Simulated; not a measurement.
**Zn3CdS4: a bulk modulus from differences**

It was reached by relaxing an invented guess, and it needn't be the stable form of this composition.

Method: DFT PBE, scalar-relativistic, plane waves, PAW. The final run on the 16-atom cell used 420 eV, a Γ-centred 4×4×4 mesh, 0.02 eV smearing and no spin polarisation.

```cif
data_structure
_symmetry_space_group_name_H-M 'Pmn2_1'
_symmetry_Int_Tables_number 31
_cell_length_a 7.8604
_cell_length_b 6.8033
_cell_length_c 6.4356
_cell_angle_alpha 90.000
_cell_angle_beta 90.000
_cell_angle_gamma 90.000
_cell_volume 344.16
loop_
_atom_site_label
_atom_site_type_symbol
_atom_site_symmetry_multiplicity
_atom_site_Wyckoff_symbol
_atom_site_fract_x
_atom_site_fract_y
_atom_site_fract_z
_atom_site_occupancy
Zn1 Zn 4 b 0.75089 0.66431 0.50050 1
Zn2 Zn 2 a 0.00000 0.17390 0.50182 1
Cd1 Cd 2 a 0.50000 0.16457 0.50271 1
S1 S 4 b 0.23705 0.34181 0.36759 1
S2 S 2 a 0.00000 0.83892 0.40042 1
S3 S 2 a 0.50000 0.81143 0.36887 1
```

The cell was set to several volumes, with shape and atoms relaxed at each where symmetry leaves them free. Pressure is positive in compression, and energies count from the lowest row.

```csv
row,V (Å³/atom),P (GPa),ΔE (meV/atom),gap on mesh (eV)
1,18.929,10.96,78.6,2.20
2,19.574,?,?,?
3,20.219,4.58,17.4,1.96
4,20.865,2.11,4.1,1.85
5,21.510,0.00,0.0,1.74
6,22.155,-1.79,3.7,1.63
7,22.800,-3.31,14.1,1.53
8,23.661,-4.98,36.5,1.40
```

Problem. Find B = −V·ΔP/ΔV from rows 4 and 6 and from rows 1 and 3, and from the two its slope B′ and its value B0 at zero pressure.

Solution. Rows 4 and 6 give −(20.865 + 22.155)/2 × (-1.79 − (2.11))/(22.155 − 20.865) = 65.0 GPa at a mean pressure of 0.16 GPa. Rows 1 and 3 give −(18.929 + 20.219)/2 × (4.58 − (10.96))/(20.219 − 18.929) = 96.8 GPa at a mean pressure of 7.77 GPa. So B′ = (96.8 − 65.0)/(7.77 − (0.16)) = 4.18 and B0 = 65.0 − 4.18 × (0.16) = 64.3 GPa. A third-order Birch–Murnaghan fit to all the energies gives B0 = 64.5 GPa and B′ = 4.4.

Problem. Estimate the pressure and energy of row 2.

Solution. From row 5, V0 = 21.510 × (1 + (0.00)/64.3) = 21.510 Å³/atom. Murnaghan's form P = (B0/B′)·[(V0/V)^B′ − 1] gives (64.3/4.18) × [(21.510/19.574)^4.18 − 1] = 7.43 GPa; the computed pressure is 7.51 GPa, so the estimate is off by -0.08 GPa. The work of compression from row 3, with the mean of the two pressures, gives ΔE = 17.4 + (7.43 + 4.58)/2 × (20.219 − 19.574)/160.2 × 1000 = 41.6 meV/atom (1 eV/Å³ = 160.2 GPa); the computed value is 41.6 meV/atom.

Problem. Fit the gap against pressure through the other rows and estimate it at the computed pressure of row 2.

Solution. Over the 7 rows the mean pressure is 1.0814 GPa and the mean gap is 1.759 eV. The sums of products of deviations are S_xx = 176.3 and S_xy = 8.726, so the slope is 8.726/176.3 = 0.0495 (r = 0.99, rms misfit 0.04 eV). At 7.51 GPa the line gives 1.759 + (0.0495) × (7.51 − 1.0814) = 2.08 eV. The computed value is 2.08 eV, so the line is off by 0.00 eV, less than the largest miss among the fitted rows (0.06 eV).

Kohn–Sham gaps at this level usually fall short of measured ones. All volumes keep the k mesh of the relaxed cell. A later test with randomly moved atoms came back to the same energy, though modes that don't fit the test's cell weren't probed.

Wall times with 16 atoms in the input, where recorded: PBE cell relaxation (2 runs), 65 s to 6.3 min each; PBE fixed-volume relaxation (7 runs), 3.9 to 5.6 min each. They ran on one thread of Intel Xeon Platinum 8259CL (Skylake/Cascade Lake). Launch command: `dft run input.yaml --threads 1 --pin off --max-ram 2560MiB --backend cpu --events-out ev --progress --plain --runs-dir out`. Each time covers all that its run computed. The hosts were shared, so the times are rough. The program was a development build.
